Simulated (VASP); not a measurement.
NiTe2:

```
CELL_PARAMETERS angstrom
1.94678 1.12398 5.88586
-1.94678 1.12398 5.88586
0.00000 -2.24795 5.88586
ATOMIC_POSITIONS crystal
Ni 0.00000 0.00000 0.00000
Te 0.25200 0.25200 0.25200
Te 0.74800 0.74800 0.74800
```

The cell was built by a generator and needn't be a form met in nature.

Base run:

| Item | Value |
| --- | --- |
| Program | VASP 6.6.1 |
| Functional | PBE |
| Potentials or basis | VASP PAW PBE potentials, release 64 (Ni, Te) |
| Cutoff | 520 eV |
| k mesh | 6 × 6 × 6 |
| Occupations | gaussian, width 0.05 eV |
| Spin | collinear spin, ferromagnetic start |
| Starting moments | [1.0, 0.0, 0.0] μB |
| Hubbard terms | Ni d U = 4 eV |

Its results: band gap on the k mesh none (metal or under the smearing width); pressure -4.7 GPa; net moment 0.49 μB per cell; largest force 0.585 eV/Å.

Question: The run is repeated on the same cell with these changes: spin from collinear spin, ferromagnetic start to collinear spin, zero start; moments at the start from [1.0, 0.0, 0.0] to [0.0, 0.0, 0.0]. What comes out?

Answer: Band gap on the k mesh none (metal or under the smearing width); pressure -5.7 GPa; net moment 0.00 μB per cell; largest force 0.815 eV/Å.

Caveats: the U is typed as a test and isn't derived for this compound; a cell with one magnetic atom can't hold antiferromagnetic order, which such compounds often take (some runs).

Cost: of two timed runs behind this (PBE+U single point; inputs of 3 atoms), the shorter needed 3.7 min of wall time and the longer 4.2 min, on one MPI rank of Intel Xeon Platinum 8375C (Ice Lake). Launch command: `mpirun -np 1 vasp_std > vasp.out`. The hosts were shared with other jobs.
